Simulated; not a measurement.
Theory: DFT PBE, scalar-relativistic, plane waves, PAW. Cutoff 420 eV, Γ-centred meshes of about 0.25 Å⁻¹ or finer for metals and 0.3 Å⁻¹ for insulators (2π included), Gaussian smearing. No spin polarisation.

These are static total energies at zero pressure.

Compare these two cells of Si5As3, each relaxed at this level.

A.

```yaml
crystal:
  lattice:
    - [3.75057, 0.00000, 0.00000]
    - [-1.87528, 3.24809, 0.00000]
    - [0.00000, 0.00000, 32.15896]
  atoms:
    - { symbol: Si, position: [0.00000, 0.00000, 0.03634] }
    - { symbol: Si, position: [0.00000, 0.00000, 0.96366] }
    - { symbol: Si, position: [0.00000, 0.00000, 0.30528] }
    - { symbol: Si, position: [0.33333, 0.66667, 0.33124] }
    - { symbol: Si, position: [0.33333, 0.66667, 0.40436] }
    - { symbol: Si, position: [0.00000, 0.00000, 0.23217] }
    - { symbol: Si, position: [0.00000, 0.00000, 0.69472] }
    - { symbol: Si, position: [0.66667, 0.33333, 0.66876] }
    - { symbol: Si, position: [0.66667, 0.33333, 0.59564] }
    - { symbol: Si, position: [0.00000, 0.00000, 0.76783] }
    - { symbol: As, position: [0.66667, 0.33333, 0.93025] }
    - { symbol: As, position: [0.33333, 0.66667, 0.06975] }
    - { symbol: As, position: [0.66667, 0.33333, 0.19859] }
    - { symbol: As, position: [0.66667, 0.33333, 0.43794] }
    - { symbol: As, position: [0.33333, 0.66667, 0.80141] }
    - { symbol: As, position: [0.33333, 0.66667, 0.56206] }
```

B.

```yaml
crystal:
  lattice:
    - [6.70926, 0.00000, 0.00000]
    - [-3.35463, 5.81039, 0.00000]
    - [0.00000, 0.00000, 9.14117]
  atoms:
    - { symbol: Si, position: [0.33463, 0.33463, 0.54246] }
    - { symbol: Si, position: [0.33463, 0.00000, 0.45754] }
    - { symbol: Si, position: [0.66537, 0.00000, 0.54246] }
    - { symbol: Si, position: [0.66537, 0.66537, 0.45754] }
    - { symbol: Si, position: [0.66667, 0.33333, 0.12953] }
    - { symbol: Si, position: [0.66667, 0.33333, 0.87047] }
    - { symbol: Si, position: [0.00000, 0.33463, 0.45754] }
    - { symbol: Si, position: [0.00000, 0.66537, 0.54246] }
    - { symbol: Si, position: [0.33333, 0.66667, 0.87047] }
    - { symbol: Si, position: [0.33333, 0.66667, 0.12953] }
    - { symbol: As, position: [0.30497, 0.30497, 0.80517] }
    - { symbol: As, position: [0.30497, 0.00000, 0.19483] }
    - { symbol: As, position: [0.69503, 0.00000, 0.80517] }
    - { symbol: As, position: [0.69503, 0.69503, 0.19483] }
    - { symbol: As, position: [0.00000, 0.30497, 0.19483] }
    - { symbol: As, position: [0.00000, 0.69503, 0.80517] }
```

Question: Which would you expect to be lower, and how large is the difference?

Answer: A is lower, by 22 meV/atom. A has space group P-3m1 (No. 164), 24.5 Å³/atom and a gap of 1.03 eV on its mesh; B has space group P-31m (No. 162), 22.3 Å³/atom and a gap of 0.49 eV. Counting As atoms around Si (those within 1.25 times the shortest such distance or 1.15 times the sum of covalent radii, 1.27 where that leaves under three; a plus sign parts nearer from farther groups; the shortest distance is added where it exceeds 1.18 times the sum of covalent radii; a slash parts the counts of unlike sites), A has Si 3/3+3 from 4.1 Å and B has Si 1/3. A and B both hold Si–Si nets. In A, Si on its first site has 1 Si at 2.34 Å and 3 As at 2.42 Å; Si on its second site has 4 Si at 2.32–2.35 Å; As on its first site is surrounded by 3 Si at 2.42 Å; 5 more sites not described. In B, around Si on a site of symmetry m lie 3 Si at 2.35–2.38 Å and 1 As at 2.41 Å; around Si on a site of symmetry 3 lie 1 Si at 2.37 Å and 3 As at 2.41 Å; As is surrounded by 3 Si at 2.41 Å. Both come from trial cells of a structure search.

Weakly bound directions are ill-defined at this level, which has no dispersion term (P-3m1), and this can change margins and order among such cells. Kohn–Sham gaps at this level usually fall short of measured ones. With atoms moved at random, A and B came back.

Wall-clock times, where recorded: PBE cell relaxation (2 runs, 16 atoms), 82 s to 6.4 min each on one thread; PBE phonon run, 33 min on 3 threads. They ran on Intel Xeon Platinum 8259CL (Skylake/Cascade Lake). Launch command of the longest: `dft run input.yaml --threads 3 --pin off --max-ram 7680MiB --backend cpu --events-out ev --progress --plain --runs-dir out`. Each time covers all that its run computed. The hosts were shared with other jobs. The program was a development build.
